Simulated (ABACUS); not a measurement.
Runs of ABACUS 3.10.1 on TiP. The structure is cubic, space group F-43m (No. 216). Conventional cell: a = 5.551 Å, b = 5.551 Å, c = 5.551 Å, α = 90.00°, β = 90.00°, γ = 90.00°. Ti (site symmetry -43m) is surrounded by 4 P at 2.40 Å. P (site symmetry -43m) is surrounded by 4 Ti at 2.40 Å. The cell was built by a generator and needn't be a form met in nature.

```csv
task,level,potentials or basis,k mesh,symmetry key,threshold of the eigensolver,path,points for each segment of the path,gap on the mesh (eV),pressure (GPa)
single point,LDA,"SG15 ONCV 1.2 PBE, plane waves",6 × 6 × 6,1,-,-,-,none,-4.2
single point,PBE,"PseudoDojo NC SR 0.4.1 PBE standard, plane waves",8 × 8 × 8,1,-,-,-,none,0.0
single point,PBEsol,"SG15 ONCV 1.2 PBE, plane waves",6 × 6 × 6,1,-,-,-,none,-2.5
single point,TPSS,"SG15 ONCV 1.2 PBE, plane waves",6 × 6 × 6,1,-,-,-,none,0.0
single point,SCAN,"SG15 ONCV 1.2 PBE, plane waves",6 × 6 × 6,1,-,-,-,none,(a)
```

Alike in all rows: no spin polarisation; cell as given; cutoff (eV) 1143; smearing fermi-dirac 0.05 eV.

**Question.** Fill in the values left out.

**Answer.** (a) -1.3.

Caveats: the potentials were made for another functional, which shifts forces and pressure (some runs).

A k mesh can miss the band edges.

A gap of «none» marks a metal or a gap under the smearing width.

Not every run made on this cell is shown here.

Wall times with 2 atoms in the input: PBE single point, 6.8 s; LDA band structure, 14 s; PBEsol band structure, 16 s; TPSS band structure, 35 s; SCAN band structure, 47 s. They ran on 4 MPI ranks of AMD EPYC 7571 or Intel Xeon Platinum 8488C (Sapphire Rapids). Launch command: `OMP_NUM_THREADS=1 mpirun -np 4 abacus > log`. Each time covers all that its run computed. The hosts were shared with other jobs.
